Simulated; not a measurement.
Relaxed sheet of EuIBr:

```yaml
crystal:
  lattice:
    - [4.56465, 0.00000, 0.00000]
    - [-2.28232, 3.95310, 0.00000]
    - [0.00000, 0.00000, 32.00000]
  periodic: [true, true, false]
  atoms:
    - { symbol: Eu, position: [0.00000, 0.00000, 0.50371] }
    - { symbol: Br, position: [0.33333, 0.66667, 0.55184] }
    - { symbol: I, position: [0.66667, 0.33333, 0.44445] }
```

Computed with DFT PBE+U+D3(BJ), scalar-relativistic, plane waves, PAW. Plane waves to 420 eV, a k mesh through Γ of 6×6×1 on the computed 3-atom cell and Gaussian smearing (0.02 eV); U_eff Eu 6.00 eV on the f shells (Löwdin-orthogonalised atomic orbitals); collinear spin with starting moments 7.6 0.0 0.0 μB. No periodic images along c.

Atoms relax at each strain; gaps are the least on the k mesh and, where one was run, the band path; stress is positive in compression. Unstrained, the thickness is 3.437 Å; its gap was read on the k mesh alone and doesn't compare with the rows, so it is left out.

**Question.** How does it respond to strain along x (y held)?

**Answer.** 
```
strain (%)  ΔE (meV/cell)  σxx (N/m)  σyy (N/m)      gap  thickness (Å)
        -2            4.1       0.36       0.08  3.17 eV          3.488
        +2            3.5      -0.31      -0.06  3.37 eV          3.388
        +5           21.6      -0.76      -0.16  3.47 eV          3.314
```

The state reached may not be the lowest one. Spin-orbit coupling is left out, which matters for the bands of heavy elements. The sheet is a generated trial structure of the 1T type, which may not exist.

The stresses at ±2 % give C11 = 17 N/m along the strain and C12 = 4 N/m across it. The energy's curvature, (ΔE₊ + ΔE₋)/(ε²·A) with A = 18.04 Å², gives 17 N/m for C11.

Wall time of the runs with 3 atoms in the input, where recorded: PBE+U+D3(BJ) cell relaxation, 2.5 min; PBE+U+D3(BJ) relaxation (3 runs), 2.7 to 2.9 min each. They ran on 4 threads of Intel Xeon at 2.5 GHz (Skylake/Cascade Lake). Launch command: `dft run input.yaml --threads 4 --pin off --max-ram 10240MiB --backend cpu --events-out ev --progress --plain --runs-dir out`. This isn't a like-for-like benchmark. The hosts were shared, and the program was a development build.
